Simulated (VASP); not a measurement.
Input of a VASP 6.6.1 run:

File INCAR:

```
SYSTEM = Cs
PREC = Accurate ; ENCUT = 520
EDIFF = 1E-8 ; ISMEAR = -1
SIGMA = 0.05 ; LREAL = .FALSE.
LASPH = .TRUE. ; NELM = 80
ALGO = Fast ; ISIF = 2
LWAVE = .FALSE. ; LCHARG = .FALSE.
GGA = PE ; LEFG = .TRUE.
NBANDS = 10
```

KPOINTS

```
regular mesh
0
G
  11 11 11
  0 0 0
```

Contents of POSCAR:

```
Cs
1.0
    4.9709918362      0.0000000000      0.0000000000
    0.0000000000      4.9709918362      0.0000000000
    0.0000000000      0.0000000000      5.0212038749
Cs
1
Direct
    0.0000000000      0.0000000000      0.0000000000
```

Potentials or basis: VASP PAW PBE potentials, release 64 (Cs_sv).

The run is started by

```console
$ cat potpaw_PBE.64/Cs_sv/POTCAR > POTCAR
$ mpirun -np 1 vasp_std > vasp.out
```

Question: Predict the pressure.

Answer: 0.1 GPa.

Question: Predict the band gap on the k mesh.

Answer: None (metal or under the smearing width).

Electric field gradients, principal values (V/Å²):
```csv
atom,Vxx,Vyy,Vzz
1 Cs,0.416,0.416,-0.832
```

Spin-orbit coupling is left out, which matters for the levels of Cs.

The VASP run behind this took 2.1 min (wall time) on one MPI rank of Intel Xeon Platinum 8488C (Sapphire Rapids). The host was shared, so the time is rough.
